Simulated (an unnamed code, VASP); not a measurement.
# Si26MoC27 (Mo_Si): VASP beside the unnamed code, part 2 of 2

One calculation is typed for both programs; each brings its own data sets. How far apart do they land? The structure shown is the start of the unnamed-code relaxation below; VASP solves that cell, so the two are compared at the walk's first step.

VASP 6.6.1 and the unnamed code.

So far: Set-up; the unnamed code: relaxation, r2SCAN.

## 3. VASP: single point, r2SCAN, start cell

Level of this step: r2SCAN, spin-polarised from a ferromagnetic start; plane waves and PAW (Si, C, Mo_sv) (VASP).

The same cell, functional and mesh now go to VASP, with its own data sets.

Lines of VASP's logs that name or quote its potential files are left out.

INCAR reads:

```
SYSTEM = Si26MoC27
PREC = Accurate
ENCUT = 580
EDIFF = 1E-06
NELM = 200
ISMEAR = 0
SIGMA = 0.01
LREAL = Auto
ALGO = Normal
METAGGA = R2SCAN
LASPH = .TRUE.
NBANDS = 152
ISPIN = 2
MAGMOM = 0 0 0.01 0 -0 -0 0.01 -0 0.01 0 0.01 0.01 0.01 -0 0.01 0.01 0.01 0 0 0 0 0 0.01 0 0.01 0.01 -0 -0 -0 -0 -0 -0 -0 -0 -0.01 0.01 -0 0 -0 -0 -0.01 0 -0.01 -0.01 -0 -0 0.01 -0 -0 -0 0.01 -0 0 0.95
LMAXMIX = 4
LORBIT = 11
LWAVE = .FALSE.
LCHARG = .FALSE.
ISIF = 2
ISYM = 0
NUPDOWN = 2
GGA_COMPAT = .FALSE.
LMIXTAU = .TRUE.
KPAR = 4
```

POSCAR reads:

```
Si26MoC27
1.0
    0.0000000000      6.5348887282      6.5348887282
    6.5348887282      0.0000000000      6.5348887282
    6.5348887282      6.5348887282      0.0000000000
Si C Mo
26 27 1
Direct
    0.9942067874      0.9994021321      0.0017464720
    0.9953793398      0.9997775785      0.3393195496
    0.9985215510      0.9950357992      0.6722288141
    0.9995616605      0.3367207295      0.0031366257
    0.9963016203      0.3347063111      0.3300086030
    0.0064418847      0.3317833081      0.6630640827
    0.9957192079      0.6675626291      0.9975884058
    0.9935031794      0.6694366472      0.3361230912
    0.0026949196      0.6632371537      0.6714637666
    0.3379651272      0.9989729741      0.0020405091
    0.3367752829      0.9935163395      0.3347291884
    0.3338820431      0.9940630971      0.6673019513
    0.3392161048      0.3295971193      0.0008851719
    0.3309535311      0.3290117995      0.3391076103
    0.3307341701      0.3369829375      0.6617873968
    0.3378152394      0.6686158222      0.9941409867
    0.3282375706      0.6720777021      0.3344496121
    0.6693312896      0.9984219318      0.9945393867
    0.6627122022      0.0059709509      0.3339404221
    0.6642551512      0.0054465350      0.6681869702
    0.6680060949      0.3292286356      0.0056297057
    0.6691552346      0.3311604971      0.3380528869
    0.6693173644      0.3267773315      0.6692934925
    0.6724792392      0.6632663815      0.0010613800
    0.6611366589      0.6689199590      0.3379310026
    0.6630867303      0.6638330323      0.6669469338
    0.0840747292      0.0835347047      0.0774997129
    0.0875105949      0.0771094996      0.4180510355
    0.0796341027      0.0795196401      0.7527338574
    0.0835534502      0.4217403868      0.0776254227
    0.0827649135      0.4122758033      0.4227961049
    0.0827292587      0.4106571070      0.7536165809
    0.0852300664      0.7454928772      0.0885895727
    0.0800659386      0.7521933738      0.4125950895
    0.0851500344      0.7540365575      0.7503762044
    0.4204186352      0.0795857468      0.0872311716
    0.4193894669      0.0873749384      0.4157251352
    0.4209648572      0.0822620740      0.7524921547
    0.4184873857      0.4132089485      0.0887305850
    0.4159632418      0.4122305080      0.4156896334
    0.4219631909      0.4112361529      0.7493638689
    0.4212874334      0.7526910870      0.0809457547
    0.4193082872      0.7508084994      0.4102004045
    0.4167506308      0.7463897555      0.7561949722
    0.7557837180      0.0785995786      0.0838403717
    0.7477298701      0.0784317104      0.4189026950
    0.7521138774      0.0883028807      0.7479226814
    0.7539768013      0.4172286038      0.0850708441
    0.7524843505      0.4158164910      0.4208650850
    0.7483167967      0.4222169825      0.7451147529
    0.7471798225      0.7453755072      0.0861922863
    0.7444924011      0.7508516524      0.4218794098
    0.7535704439      0.7465536450      0.7540555325
    0.3373755991      0.6603794157      0.6675129725
```

KPOINTS reads:

```
Points of the shifted mesh
8
Reciprocal
 0.2500000000  0.2500000000  0.2500000000 1
 0.2500000000  0.2500000000  0.7500000000 1
 0.2500000000  0.7500000000  0.2500000000 1
 0.2500000000  0.7500000000  0.7500000000 1
 0.7500000000  0.2500000000  0.2500000000 1
 0.7500000000  0.2500000000  0.7500000000 1
 0.7500000000  0.7500000000  0.2500000000 1
 0.7500000000  0.7500000000  0.7500000000 1
```

Potentials, in the order of the species: Si, C and Mo_sv (PBE family, release 64).

The run is started by

```
> mpirun -np 8 vasp_std
```

Numbers of over 12 decimals in the logs are rounded to 6 here.

The program printed:

```text
[banner, memory and clock lines left out]
running    8 mpi-ranks, on    1 nodes
[...]
|                                                                             |
|           W    W    AA    RRRRR   N    N  II  N    N   GGGG   !!!           |
|           W    W   A  A   R    R  NN   N  II  NN   N  G    G  !!!           |
|           W    W  A    A  R    R  N N  N  II  N N  N  G       !!!           |
|           W WW W  AAAAAA  RRRRR   N  N N  II  N  N N  G  GGG   !            |
|           WW  WW  A    A  R   R   N   NN  II  N   NN  G    G                |
|           W    W  A    A  R    R  N    N  II  N    N   GGGG   !!!           |
|                                                                             |
|     For optimal performance we recommend to set                             |
|       NCORE = 2 up to number-of-cores-per-socket                            |
|     NCORE specifies how many cores store one orbital (NPAR=cpu/NCORE).      |
|     This setting can greatly improve the performance of VASP for DFT.       |
[...]
|                                                                             |
|     You enforced a specific xc type in the INCAR file but a different       |
|     [... a line on the potential file left out ...]
|     I HOPE YOU KNOW WHAT YOU ARE DOING!                                     |
|                                                                             |

 LDA part: xc-table for (None), standard interpolation
 POSCAR, INCAR and KPOINTS ok, starting setup
[...]
entering main loop
       N       E                     dE             d eps       ncg     rms          rms(c)
DAV:   1     0.746910912354E+03    0.74691E+03   -0.11655E+05  5016   0.152E+03
DAV:   2    -0.532443244862E+03   -0.12794E+04   -0.12106E+04  5968   0.271E+02
DAV:   3    -0.618782061293E+03   -0.86339E+02   -0.85261E+02  5920   0.659E+01
DAV:   4    -0.620740397049E+03   -0.19583E+01   -0.19492E+01  5904   0.108E+01
[...]
DAV:  14    -0.532752766143E+03   -0.75535E-04   -0.14738E-04  5792   0.372E-02    0.294E-02
DAV:  15    -0.532752784096E+03   -0.17953E-04   -0.51993E-05  5496   0.226E-02    0.134E-02
DAV:  16    -0.532752784284E+03   -0.18826E-06   -0.83476E-06  5552   0.839E-03
   1 F= -.53275278E+03 E0= -.53275278E+03  d E =-.570914E-14  mag=     2.0000
```

Parts of OUTCAR (step 3):

```text
  FREE ENERGIE OF THE ION-ELECTRON SYSTEM (eV)
  ---------------------------------------------------
  free  energy   TOTEN  =      -532.7527842845 eV

  energy  without entropy=     -532.7527842845  energy(sigma->0) =     -532.75278428

 magnetization (x)
# of ion       s       p       d       tot
------------------------------------------
    1        0.000   0.000   0.000   0.000
    2        0.000   0.000   0.000   0.000
    3        0.007   0.012   0.000   0.019
    4        0.000   0.000   0.000   0.000
    5        0.000   0.000   0.000   0.000
    6        0.000   0.000   0.000   0.000
    7        0.008   0.013   0.000   0.022
    8        0.000  -0.000   0.000   0.000
    9        0.009   0.014   0.000   0.023
   10        0.001   0.000   0.000   0.001
   11        0.006   0.009   0.000   0.016
   12        0.008   0.012   0.000   0.020
   13        0.008   0.012   0.000   0.020
[...]
--------------------------------------------------
tot          0.119   0.142   1.366   1.628
```

The run ends at a pressure of 4.39 GPa, with forces up to 4.0 eV/Å.

## 4. Differences

Known differences besides the potentials themselves: VASP starts from the moments at which the unnamed code ended; VASP keeps PBE cores, the unnamed code makes them for the functional; fixed occupations in the unnamed code, narrow Gaussian smearing in VASP; the cutoff is 500 eV in the unnamed code and 580 eV in VASP (PREC = Accurate, projectors in real space). Total energies have different zeros and are not compared.

Forces on 7 of the 54 atoms, those with the largest forces and the largest differences (eV/Å; atoms numbered as in POSCAR):

| atom | unnamed code x, y, z | VASP x, y, z |
| --- | --- | --- |
| Si1 | -0.824, 1.622, 1.074 | -0.820, 1.610, 1.067 |
| Si16 | 1.674, 1.555, -1.469 | 1.668, 1.549, -1.457 |
| C35 | 1.353, -1.997, -3.079 | 1.395, -2.034, -3.111 |
| C37 | -0.634, 0.027, -1.899 | -0.633, 0.023, -1.896 |
| C41 | -2.076, 1.969, -2.646 | -2.118, 2.012, -2.686 |
| C43 | -1.095, -1.307, 0.946 | -1.122, -1.335, 0.978 |
| C44 | 1.229, 0.851, 2.575 | 1.265, 0.891, 2.604 |

The forces differ by 11 meV/Å r.m.s., which is 1.1 % of the r.m.s. force of 0.966 eV/Å (both taken over all components). Moments aren't recorded for both runs of this pair, so they may hold unlike magnetic states.

## 5. Outcome

```
r.m.s. force difference (single point, r2SCAN, start cell) : 1.1 % of the r.m.s. force
```

What this shows: The r.m.s. force difference is 1.1 % of the r.m.s. force (single point, r2SCAN, start cell), within the 3 % picked in this series as the mark of a large difference. VASP runs on this material, other cells and data sets included, that failed, so that no pair exists: single point, r2SCAN (timeout). Such differences can come from data sets, numerical settings and the points named under the comparisons, not from the functional's error against experiment.

[Lines on the potential files, build, host, timing and source positions are cut from VASP's logs without a mark.]

[Logs are printed without paths, hosts, clocks, repeated set-up lines and the standing remarks that a program may print on its own settings, such as how far it seeks lower states.]

[Hosts, paths, dates, database ids (printed as entryN), source tags and the programs' standing remarks are cut or masked in the printed files.]

[VASP runs that did not converge can be left out without a line of their own.]
